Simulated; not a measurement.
# TiSe2: the cost of one run

Computed with an electronic-structure code (DFT PBE, scalar-relativistic, plane waves, PAW, unless a step's input says otherwise).

2 further runs of the same task are left out: 1 that didn't finish, 1 set aside as unsound or not needed.

### 1 The structure to begin with

It takes space group P-3m1 (No. 164, trigonal). The conventional cell has a = 3.545 Å, b = 3.545 Å, c = 6.711 Å, α = 90.00°, β = 90.00°, γ = 120.00°. Around Ti (site symmetry -3m) lie 6 Se at 2.56 Å. Around Se (site symmetry 3m) lie 3 Ti at 2.56 Å.

As a file:

```cif
data_structure
_symmetry_space_group_name_H-M 'P-3m1'
_symmetry_Int_Tables_number 164
_cell_length_a 3.5447
_cell_length_b 3.5447
_cell_length_c 6.7111
_cell_angle_alpha 90.000
_cell_angle_beta 90.000
_cell_angle_gamma 120.000
_cell_volume 73.03
loop_
_atom_site_label
_atom_site_type_symbol
_atom_site_symmetry_multiplicity
_atom_site_Wyckoff_symbol
_atom_site_fract_x
_atom_site_fract_y
_atom_site_fract_z
_atom_site_occupancy
Ti1 Ti 1 a 0.00000 0.00000 0.00000 1
Se1 Se 2 d 0.33333 0.66667 0.23023 1
```

This cell comes from an earlier session at PBE: 24.342 Å³/atom at 0.00 GPa, on a 12×12×6 mesh.

The changes: atom 3 (Se) moved 0.08 Å along x; atom 3 (Se) moved 0.05 Å along y; strain e6 = -0.02, atoms carried along; strain e1 = +0.03, atoms carried along; all atoms moved at random (σ = 0.06 Å), cell strained at random (1 %); all atoms moved at random (σ = 0.06 Å), cell strained at random (1 %).

### 2 Atom 3 (Se) moved 0.08 Å along x

Contents of input.yaml:

```yaml
crystal:
  lattice:
    - [3.5447132415, 0.0, 0.0]
    - [-1.7723566207, 3.0698117163, 0.0]
    - [0.0, 0.0, 6.7110574338]
  atoms:
    - { symbol: Ti, position: [0.0, 0.0, 0.0] }
    - { symbol: Se, position: [0.3333333333, 0.6666666667, 0.230229205] }
    - { symbol: Se, position: [0.689235488, 0.3333333333, 0.769770795] }
basis:
  ecutwfc: 420
  ecutrho_ratio: 4
kpoints:
  mp_grid: { grid: [12, 12, 6] }
hamiltonian:
  xc: pbe
scf:
  occupations: { method: gaussian, width: 0.05 }
output:
  forces: true
  stress: true
  eigenvalues: true
  write_density: true
  write_potential: true
  elf: true
  volumetric_format: npy
```

Launch:

```bash
$ dft run input.yaml --threads 2 --pin off --max-ram 2662MiB --backend cpu --events-out ev --progress --plain --runs-dir out
```

What time and memory should one allow on 2 threads of Arm Neoverse V2, shared host?

About 40 s, with a peak of 0.85 GiB.
